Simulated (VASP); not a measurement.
# BaS: G0W0 on PBE, by tags set and frequency points

BaS, Fm-3m (no. 225), 2 atoms in the cell. PBE, GW; PAW potentials Ba_sv_GW, S_GW (PBE set).

| Tags set | Frequency points | Quasiparticle gap on the mesh (eV) | Gap of the starting point on the mesh (eV) | Quasiparticle gap at the zone centre (eV) | Starting gap at the zone centre (eV) | Correction of the gap between the band edges on the mesh (eV) | Time (s) |
|---|---|---|---|---|---|---|---|
| NOMEGA = 48, OMEGAMAX left out | 48 | 3.44 | 2.20 | 4.88 | 3.69 | 1.23 | 55 |
| NOMEGA = 48, OMEGAMAX = 30 | 48 | 3.49 | 2.20 | 4.93 | 3.69 | 1.28 | 55 |
| NOMEGA = 96, OMEGAMAX left out | 96 | 3.42 | 2.20 | 4.87 | 3.69 | 1.22 | 58 |
| NOMEGA = 96, OMEGAMAX = 30 | 96 | 3.42 | 2.20 | 4.87 | 3.69 | 1.22 | 59 |
| NOMEGA = 96, OMEGAMAX = 20 | 96 | 3.42 | 2.20 | 4.87 | 3.69 | 1.22 | 58 |
| NOMEGA = 96, OMEGAMAX = 60 | 96 | 3.48 | 2.20 | 4.93 | 3.69 | 1.28 | 59 |
| NOMEGA = 200, OMEGAMAX left out | 200 | 3.43 | 2.20 | 4.88 | 3.69 | 1.23 | 63 |
| NOMEGA = 200, OMEGAMAX = 30 | 200 | 3.42 | 2.20 | 4.86 | 3.69 | 1.21 | 65 |

Limits: the gaps are those between levels on the mesh, so a band edge that lies off it isn't seen.

## Input of the first row

INCAR.step1:
```
ALGO     = Normal         # electronic algorithm
EDIFF    = 1E-8           # SCF threshold, eV
ENCUT    = 300            # plane-wave cutoff, eV
GGA      = PE             # functional
ISMEAR   = 0              # smearing method
KPAR     = 4            
LASPH    = T              # aspherical terms in the spheres
LCHARG   = F              # write CHGCAR
LREAL    = F              # projectors in reciprocal space
LWAVE    = T              # write WAVECAR
NELM     = 150            # most SCF steps
PREC     = Accurate       # precision mode
SIGMA    = 0.05           # smearing width, eV
```

INCAR.step2, as INCAR.step1 but for:
```
- ALGO = Normal
- NELM = 150
+ ALGO = Exact
+ ISTART = 1
+ LOPTICS = T
+ NBANDS = 224
+ NELM = 1
```

INCAR.step3, as INCAR.step2 but for:
```
- ALGO = Exact
- EDIFF = 1E-8
- LOPTICS = T
- LWAVE = T
- NELM = 1
+ ALGO = EVGW0
+ ENCUTGW = 130
+ LWAVE = F
+ NBANDSGW = 12
+ NELMGW = 1
+ NOMEGA = 48
+ PRECFOCK = Fast
```

KPOINTS:
```
k-points
0
Gamma
  4 4 4
```

POSCAR:
```
BaS
1.0
    0.0000000000      3.1937500000      3.1937500000
    3.1937500000      0.0000000000      3.1937500000
    3.1937500000      3.1937500000      0.0000000000
Ba S
1 1
Direct
    0.0000000000      0.0000000000      0.0000000000
    0.5000000000      0.5000000000      0.5000000000
```

Commands (each step's output is kept before the next begins):
```
cat potpaw_PBE.64/Ba_sv_GW/POTCAR potpaw_PBE.64/S_GW/POTCAR > POTCAR
cp INCAR.step1 INCAR
mpirun -np 4 vasp_std > vasp.out
cp INCAR.step2 INCAR
mpirun -np 4 vasp_std > vasp.out
cp INCAR.step3 INCAR
mpirun -np 4 vasp_std > vasp.out
```

Changes of the last row against the first:
```
(step 3)
- NOMEGA = 48
+ NOMEGA = 200
+ OMEGAMAX = 30
```

VASP 6.6.1 took 55 s on 4 cores (AMD EPYC 7R13 (Zen 3)), a shared host.
